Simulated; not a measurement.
A free-standing honeycomb monolayer of LaSb was relaxed with 5 functionals, cell and atoms free, the symmetry of the start kept (meshes: PBE 6×6×1, r2SCAN 6×6×1, PBEsol 6×6×1, LDA 6×6×1, HSE06 6×6×1). Note: simulated data, non-magnetic, for a generated structure that need not be the stable one.

The HSE06 result:
```yaml
crystal:
  lattice:
    - [5.29557, 0.00000, 0.00000]
    - [-2.64778, 4.58610, 0.00000]
    - [0.00000, 0.00000, 24.60000]
  atoms:
    - { symbol: La, position: [0.33333, 0.66667, 0.33333] }
    - { symbol: Sb, position: [0.66667, 0.33333, 0.33333] }
```
The sheet repeats along a and b alone.

In-plane lattice: a = 5.296 Å, b = 5.296 Å, γ = 120.0°; thickness between the outer nuclei 0.00 Å. La is surrounded by 3 Sb at 3.06 Å; Sb is surrounded by 3 La at 3.06 Å.

Question: How does the cell change with r2SCAN?

Answer: a = 5.307 Å; the area differs by +0.4 % from HSE06's. La is surrounded by 3 Sb at 3.06 Å; Sb is surrounded by 3 La at 3.06 Å.

Question: How does the cell change with PBE?

Answer: a = 5.311 Å; the area differs by +0.6 % from HSE06's. Around La lie 3 Sb at 3.07 Å; around Sb lie 3 La at 3.07 Å.

Question: Held at the r2SCAN cell, what mean stress do LDA and PBE find, and does its sign point to their own minimum?

Answer: Yes. LDA -0.99 N/m, and its relaxed area is -3.7 % from r2SCAN's; PBE +0.05 N/m, and its relaxed area is +0.2 % from r2SCAN's. Compression counts positive, so a positive stress asks for a larger cell.

Time and hardware: 7 timed runs behind this (inputs of 2 atoms) took 4.6 s to 2.4 min of wall time each (median 9.3 s), on 2 threads of AMD EPYC 7R13 (Zen 3), plus one NVIDIA H100 GPU for 5 of the runs. Of these: LDA single point, 4.6 s on 2 threads; HSE06 relaxation, 2.4 min on one NVIDIA H100 GPU, with 2 threads. This isn't a like-for-like benchmark. The hosts were shared, so the times are rough. The program was a development build.
